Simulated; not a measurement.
The elements of this relaxed trial crystal are hidden behind letters.

```
lattice vectors (Å)
   4.3683    0.0000    0.0000
  -2.1842    3.7831    0.0000
   0.0000    0.0000   10.7217
fractional positions
X 0.0000 0.0000 0.0000
Z 0.6667 0.3333 0.6606
Z 0.3333 0.6667 0.3394
Q 0.6667 0.3333 0.1788
Q 0.3333 0.6667 0.8212
Q 0.0000 0.0000 0.5000
```

Level of theory: DFT PBE, scalar-relativistic, plane waves, PAW. Cutoff 420 eV, Γ-centred 6×6×4 mesh (6-atom cell), Gaussian smearing of 0.02 eV, no spin polarisation.

* Space group: P-3m1 (No. 164)
* Conventional cell: a = 4.368 Å, c = 10.722 Å
* Volume per atom: 29.53 Å³
* Density: 3.83 g/cm³
* Formation energy: −2.145 eV/atom
* Gap on the 6×6×4 mesh of the 6-atom cell: 2.34 eV

Energies are uncorrected and count from the elements' standard states at the same level.

Q: X is an s-block element of period 6, Z is an s-block element of period 5 and Q is a p-block element of period 3. Which elements are they?

A: X = Ba, Z = Sr, Q = S, so the formula is BaSr2S3. Density times volume gives a mean mass of 3.83 × 29.53/1.6605 = 68.1 u per atom, and this set has 68.1 u. Ba has 6 S at 3.17 Å, 6 Ba at 4.37 Å and 6 Sr at 4.43 Å; Sr has 6 S at 3.05 Å, 9 Sr at 4.27–4.37 Å and 3 Ba at 4.43 Å; S on a site of symmetry 3m has 3 Sr at 3.05 Å and 3 Ba at 3.17 Å; 1 more site not described. Other sets within the hints have nearly the same mass, so mass alone doesn't settle it; this one was computed.

Kohn–Sham gaps at this level usually fall short of measured ones. A later test with randomly moved atoms came back to the same energy, though modes that don't fit the test's cell weren't probed.

Timing: 3 of the runs behind this (inputs of 6 atoms; 1 unconverged or failed) lasted 20 to 50 s of wall time each, on one thread of Arm Neoverse V1. Launch command: `dft run input.yaml --threads 1 --pin off --max-ram 2560MiB --backend cpu --events-out ev --progress --plain --runs-dir out`. The hosts were shared, and the program was a development build.
